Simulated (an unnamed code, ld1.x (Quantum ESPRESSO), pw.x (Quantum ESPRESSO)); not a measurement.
What a changed setting does to a pw.x run (sc Ta)

Potential: PAW, ld1.x (Quantum ESPRESSO) 7.5, PBEsol; core [Kr] 4d10 4f14, reference 5s2 5p6 5d3.5 6s1.5 6p0; waves: 5s (bound): rcut 1.50, rcutus 1.75 bohr; 6s (bound): rcut 1.50, rcutus 1.75 bohr; 5p (bound): rcut 2.30, rcutus 2.70 bohr; 6p (bound, empty): rcut 2.30, rcutus 2.70 bohr; 5d (bound): rcut 2.45, rcutus 3.20 bohr; 5d channel at 4.95 Ry: rcut 2.45, rcutus 3.20 bohr; local part: all-electron potential smoothed inside 1.35 bohr (lloc = -1); core correction: Bessel-smoothed model core, default radius (core density twice the valence density); augmentation: BESSEL, radius 1.25 bohr.

The reference run (k-mesh 12³, cutoffs 45/360 Ry, Fermi–Dirac 0.01 Ry, mixing_beta 0.4, conv_thr 1e-9, no spin) gives 3.10 GPa at 19.639 Å³/atom, where all-electron LAPW gives 1.64 GPa. This run, with its own iteration cap, changes occupations to fixed, a wrong or extreme entry chosen on purpose.

```
&control
  calculation='scf', prefix='x', pseudo_dir='./', outdir='./tmp', tstress=.true., disk_io='none'
/
&system
  ibrav=0, nat=1, ntyp=1, ecutwfc=45, ecutrho=360, nbnd=14,
  occupations='fixed'
/
&electrons
  conv_thr=1e-09, mixing_beta=0.4, electron_maxstep=70
/
ATOMIC_SPECIES
Ta 1.0 Ta.UPF
CELL_PARAMETERS angstrom
  2.69798661 0.00000000 0.00000000
  0.00000000 2.69798661 0.00000000
  0.00000000 0.00000000 2.69798661
ATOMIC_POSITIONS crystal
Ta 0.0000 0.0000 0.0000
K_POINTS automatic
12 12 12 0 0 0
```

```bash
pw.x < Ta.scf.in > Ta.scf.out
```

Task: How does the run end?

Result: It stops with "electrons: charge is wrong: smearing is needed".

```
Message from routine setup:
     the system is metallic, specify occupations
     Message from routine setup:
     using ibrav=0 with symmetry is DISCOURAGED, use correct ibrav instead
     lattice parameter (alat)  =       5.0985  a.u.
     unit-cell volume          =     132.5305 (a.u.)^3
     number of electrons       =        13.00
     number of Kohn-Sham states=           14
     kinetic-energy cutoff     =      45.0000  Ry
     charge density cutoff     =     360.0000  Ry
     scf convergence threshold =      1.0E-09
     Exchange-correlation= SLA  PW   PSX  PSC
     number of k points=    84
     iteration #  1     ecut=    45.00 Ry     beta= 0.40
     Error in routine electrons (1):
     charge is wrong: smearing is needed
```

The run took about 2.4 s on one core of a shared host (Neoverse-V2, 96 threads, 371 GiB, load 63).
